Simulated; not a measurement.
Theory: DFT PBE, scalar-relativistic, plane waves, PAW. Cutoff 420 eV, Γ-centred meshes of about 0.25 Å⁻¹ or finer for metals and 0.3 Å⁻¹ for insulators (2π included), Gaussian smearing. No spin polarisation.

This relaxed AuCl2F cell comes from a structure search over trial cells.

```cif
data_structure
_symmetry_space_group_name_H-M 'Pmmm'
_symmetry_Int_Tables_number 47
_cell_length_a 3.2625
_cell_length_b 4.2153
_cell_length_c 8.2686
_cell_angle_alpha 90.000
_cell_angle_beta 90.000
_cell_angle_gamma 90.000
_cell_volume 113.71
loop_
_atom_site_label
_atom_site_type_symbol
_atom_site_symmetry_multiplicity
_atom_site_Wyckoff_symbol
_atom_site_fract_x
_atom_site_fract_y
_atom_site_fract_z
_atom_site_occupancy
Au1 Au 1 c 0.00000 0.00000 0.50000 1
Cl1 Cl 2 q 0.00000 0.00000 0.22447 1
F1 F 1 g 0.00000 0.50000 0.50000 1
```

Problem. Is it a true minimum?

Solution. As far as tested, yes. The phonons at Γ show no imaginary mode. (Phonon run: 6×6×4 k mesh, Gaussian smearing of 0.10 eV.) After random moves of the atoms it relaxes back. Other q points weren't tested. The optical modes at Γ run from 41 to 458 cm⁻¹. Au is surrounded by 2 F at 2.11 Å and 2 Cl at 2.28 Å; around Cl lies 1 Au at 2.28 Å; F is surrounded by 2 Au at 2.11 Å.

No dispersion correction is applied, so the spacing and binding between layers, chains or molecules are poorly described. Spin–orbit coupling, which can matter for Au, is left out. Phonons of metals hang on the k mesh and the smearing.

Wall time of the runs, where recorded: PBE phonon run, 91 s on 3 threads; PBE cell relaxation (8 atoms), 2.6 min on one thread. They ran on Intel Xeon 6975P-C (Granite Rapids). Launch command of the longer: `dft run input.yaml --threads 1 --pin off --max-ram 2560MiB --backend cpu --events-out ev --progress --plain --runs-dir out`. Each time covers all that its run computed. The hosts were shared with other jobs. The program was a development build.
